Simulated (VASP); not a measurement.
Crystal: SiP2.

```
Si P
1.0
     4.73945    0.02991   -0.11032
     0.03664    5.93663   -0.06419
    -0.16562   -0.07866    7.05108
Si P
4 8
Direct
  0.98942 0.98358 0.24624
  0.02089 0.99794 0.74307
  0.49615 0.50970 0.99282
  0.48629 0.50074 0.49778
  0.17226 0.38161 0.24458
  0.16858 0.39228 0.74252
  0.80767 0.60711 0.24913
  0.80877 0.61285 0.75438
  0.67767 0.11507 0.00923
  0.68439 0.09467 0.49049
  0.30390 0.89189 0.99435
  0.30903 0.88337 0.49701
```

The cell was built by a generator and needn't be a form met in nature.

| Property | Result |
| --- | --- |
| Program | VASP 6.6.1 |
| Task | relaxation of cell and atoms |
| Functional | PBE |
| Potentials or basis | VASP PAW PBE potentials, release 64 (Si, P) |
| Cutoff | 520 eV |
| k mesh | 5 × 4 × 3 |
| Occupations | gaussian, width 0.15 eV |
| Spin | no spin polarisation |

At the start: pressure -1.3 GPa; volume 16.52 Å³/atom.

How do energy, volume and symmetry change on relaxing?

Over 14 steps the energy falls by 32.5 meV/atom and the volume is 16.20 Å³/atom (-1.9 %); space group Pnnm (No. 58, to 0.05 Å).

The path:
```
step  energy change (eV)  largest force (eV/Å)  pressure (GPa)  volume (Å³)
   1              0.0000                1.2968           -1.25       198.25
   2             -0.2633                0.6773            0.33       194.51
   3             -0.2648                0.6995            0.51       194.18
   4             -0.3509                0.2972            0.02       194.29
   5             -0.3510                0.2935            0.04       194.29
   6             -0.3748                0.1734           -0.05       194.41
   7             -0.3785                0.1976           -0.08       194.48
   8             -0.3852                0.1071            0.14       194.28
   9             -0.3857                0.1288            0.19       194.22
  10             -0.3889                0.0688           -0.19       194.77
  11             -0.3890                0.0770           -0.22       194.83
  12             -0.3902                0.0490            0.06       194.34
  13             -0.3902                0.0470            0.06       194.36
  14             -0.3905                0.0200            0.01       194.45
```

Final structure:
```
Si P
1.0
     4.73620    0.00071    0.00141
    -0.00041    5.80891    0.00161
     0.00224    0.00352    7.06769
Si P
4 8
Direct
  0.99382 0.99687 0.24664
  0.99366 0.99795 0.74672
  0.49377 0.49796 0.99684
  0.49333 0.49715 0.49693
  0.17783 0.38729 0.24680
  0.17757 0.38761 0.74705
  0.80960 0.60763 0.24688
  0.80963 0.60795 0.74669
  0.67807 0.10836 0.99682
  0.67788 0.10750 0.49657
  0.31015 0.88762 0.99662
  0.30973 0.88693 0.49703
```

The PBE cell relaxation behind this (12 atoms in its input) took 5.7 min (wall time) on 2 MPI ranks of Intel Xeon Platinum 8488C (Sapphire Rapids). Launch command: `mpirun -np 2 vasp_std > vasp.out`. The host was shared with other jobs.
